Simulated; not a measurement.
Method: DFT PBE, scalar-relativistic, plane waves, PAW. Settings: cutoff 420 eV, Γ-centred meshes spaced at most about 0.3 Å⁻¹, and about 0.25 Å⁻¹ or finer for metals (2π included), Gaussian smearing. No spin polarisation.

Each guess is relaxed in cell and atoms at zero pressure, on a coarse mesh first where it starts far from rest and then on a converged one. The steps can't lower the symmetry of the start, but it can rise. Energies are static (0 K, no zero-point motion).

Two unrelaxed guesses for MgZr2N2:

A.

Space group P4/mmm (No. 123). a = 3.330 Å, b = 3.330 Å, c = 6.392 Å, α = 90.00°, β = 90.00°, γ = 90.00°
```json
{"atom": "Mg", "site": "1c", "symmetry": "4/mmm", "x": "0.5000", "y": "0.5000", "z": "0.0000"}
{"atom": "Zr", "site": "1b", "symmetry": "4/mmm", "x": "0.0000", "y": "0.0000", "z": "0.5000"}
{"atom": "Zr", "site": "1a", "symmetry": "4/mmm", "x": "0.0000", "y": "0.0000", "z": "0.0000"}
{"atom": "N", "site": "2h", "symmetry": "4mm", "x": "0.5000", "y": "0.5000", "z": "0.6767"}
```

B.

Space group P4/mmm (No. 123). a = 4.666 Å, b = 4.666 Å, c = 3.707 Å, α = 90.00°, β = 90.00°, γ = 90.00°
```csv
atom,site,symmetry,x,y,z
Mg,1d,4/mmm,0.5000,0.5000,0.5000
Zr,2e,mmm.,0.0000,0.5000,0.5000
N,2g,4mm,0.0000,0.0000,0.7543
```

Question: Where do they end, and which end is lower?

Answer: A ends lower, by 130 meV/atom. A: P4/mmm at 14.2 Å³/atom → P4/mmm at 16.1 Å³/atom; B: P4/mmm at 16.1 Å³/atom → P4/mmm at 19.0 Å³/atom. Counting N atoms around Mg and Zr (those within 1.25 times the shortest such distance or 1.15 times the sum of covalent radii, 1.27 where that leaves under three; a plus sign parts nearer from farther groups; the shortest distance is added where it exceeds 1.18 times the sum of covalent radii; a slash parts the counts of unlike sites), the end of A has Mg 2, Zr 8/8 from 3.5 Å and the end of B has Mg 8+8 from 3.8 Å, Zr 4. The end of A and the end of B both hold N–N pairs. End of A. Conventional cell: a = 3.705 Å, c = 5.856 Å. Around Mg lie 2 N at 2.26 Å and 4 Zr at 2.62 Å; around Zr on its first site lie 8 N at 2.70 Å and 2 Zr at 2.93 Å; around N lie 1 N at 1.34 Å, 1 Mg at 2.26 Å and 4 Zr at 2.70 Å; 1 more site not described. End of B. Conventional cell: a = 5.264 Å, c = 3.425 Å. Mg is surrounded by 4 Zr at 2.63 Å; Zr has 2 Mg at 2.63 Å and 4 N at 2.70 Å; N is surrounded by 1 N at 1.20 Å, 1 N at 2.22 Å and 4 Zr at 2.70 Å.

Ends held by symmetry can be saddle points. Neither end is the lowest form computed: that has space group I4/mmm (No. 139) and lies 2.11 eV/atom below the better end. Even the lowest of the cells shown lies +0.86 eV/atom against the elements. Some structure types and database cells were kept out of the candidates from the start, so a known form may be missing.
